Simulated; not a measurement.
Is this HfTi₅N₆ structure a true minimum?

It was reached by relaxing an invented guess, and it needn't be the stable form of this composition.

All numbers below come from an electronic-structure code, DFT PBE, scalar-relativistic, plane waves, PAW. Settings: cutoff 420 eV, Γ-centred mesh 12×12×4 on the computed 12-atom cell, Gaussian smearing of 0.10 eV; no spin polarisation.

The cell below (12 atoms, space group P-3m1 (No. 164)) is relaxed within its symmetry.

```
Hf Ti N
1.0
     3.04775    0.00000    0.00000
    -1.52388    2.63943    0.00000
     0.00000    0.00000   14.86079
Hf Ti N
1 5 6
Direct
  0.00000 0.00000 0.00000
  0.33333 0.66667 0.17417
  0.66667 0.33333 0.33635
  0.00000 0.00000 0.50000
  0.33333 0.66667 0.66365
  0.66667 0.33333 0.82583
  0.33333 0.66667 0.41840
  0.66667 0.33333 0.58160
  0.00000 0.00000 0.74482
  0.33333 0.66667 0.90906
  0.66667 0.33333 0.09094
  0.00000 0.00000 0.25518
```

For the test it was strained at random (σ = 1.5 % a component), the atoms were moved at random (σ = 0.15 Å), and all was relaxed again on a coarse 12×12×2 mesh (in the run’s order of axes) with 0.20 eV smearing, with no symmetry imposed.

Spin–orbit coupling, which can matter for Hf, is left out.

Problem. Does it come back?

Solution. It returns, within 1 meV/atom of the unmoved cell on that mesh and with the same symmetry when read at 0.1 Å. No instability shows in this cell; modes of other wave vectors, which need another repeat, aren't tested.

Wall-clock times with 12 atoms in the input, where recorded: PBE single point, 6.7 s; PBE cell relaxation (2 runs), 83 s to 4.9 min each. They ran on 4 threads of Intel Xeon at 2.7 GHz. Launch command: `dft run input.yaml --threads 4 --pin off --max-ram 8192MiB --backend cpu --events-out ev --progress --plain --runs-dir out`. This isn't a like-for-like benchmark. The hosts were shared with other jobs. The program was a development build.
